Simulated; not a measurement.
Method: DFT PBE, scalar-relativistic, plane waves, PAW. All cells share a 420 eV cutoff and Γ-centred k meshes spaced at most about 0.3 Å⁻¹ (about 0.25 or finer for metals, 2π included). No spin polarisation.

Each guess is relaxed in cell and atoms at zero pressure, on a coarse mesh first where it starts far from rest and then on a converged one. The steps can't lower the symmetry of the start, but it can rise. Energies are static (0 K, no zero-point motion).

Two unrelaxed guesses for Al2GaSb3:

A.

Space group P6/mmm (No. 191). a = 6.504 Å, b = 6.504 Å, c = 3.768 Å, α = 90.00°, β = 90.00°, γ = 120.00°
| atom | site | symmetry | x | y | z |
| --- | --- | --- | --- | --- | --- |
| Al | 2c | -6m2 | 0.6667 | 0.3333 | 0.0000 |
| Ga | 1a | 6/mmm | 0.0000 | 0.0000 | 0.0000 |
| Sb | 3g | mmm | 0.5000 | 0.0000 | 0.5000 |

B.

Space group R3m:H (No. 160). a = 6.444 Å, b = 6.444 Å, c = 14.293 Å, α = 90.00°, β = 90.00°, γ = 120.00°
```tsv
atom	site	symmetry	x	y	z
Al	3a	3m	0.3333	0.6667	0.2054
Al	3a	3m	0.3333	0.6667	0.3650
Ga	3a	3m	0.3333	0.6667	0.8923
Sb	9b	.m	0.1978	0.8022	0.2874
```

Question: Do they relax into the same structure? If not, which is lower?

Answer: No. B ends lower, by 50 meV/atom. A: P6/mmm at 23.0 Å³/atom → P6/mmm at 28.3 Å³/atom; B: R3m at 28.6 Å³/atom → R3m at 26.3 Å³/atom. Counting Sb atoms around Al and Ga (those within 1.25 times the shortest such distance or 1.15 times the sum of covalent radii; a plus sign parts nearer from farther groups; the shortest distance is added where it is long for a bond; a slash parts the counts of unlike sites), the end of A has Al 6, Ga 12 from 4.0 Å and the end of B has Al 3/6, Ga 6+3 from 3.4 Å. End of A. Conventional cell: a = 6.921 Å, c = 4.090 Å. Al is surrounded by 6 Sb at 2.86 Å, 5 Al at 4.00–4.09 Å and 3 Ga at 4.00 Å; around Ga lie 6 Al at 4.00 Å, 12 Sb at 4.02 Å and 2 Ga at 4.09 Å (long contacts); Sb is surrounded by 4 Al at 2.86 Å, 4 Sb at 3.46 Å and 4 Ga at 4.02 Å. End of B. Conventional cell: a = 6.666 Å, c = 12.315 Å. Al on its first site has 6 Sb at 2.80–2.83 Å; Ga is surrounded by 1 Al at 2.76 Å, 6 Sb at 3.44 Å and 3 Sb at 3.76 Å; Sb is surrounded by 3 Al at 2.80–2.94 Å; 1 more site not described.

Ends held by symmetry can be saddle points. Neither end is the lowest form computed: that has space group P3m1 (No. 156) and lies 178 meV/atom below the better end. Even the lowest of the cells shown lies +0.27 eV/atom against the elements. These runs have no spin–orbit coupling, which can matter for Sb. Some types were kept out of the candidates beforehand, so the set may lack a known form.
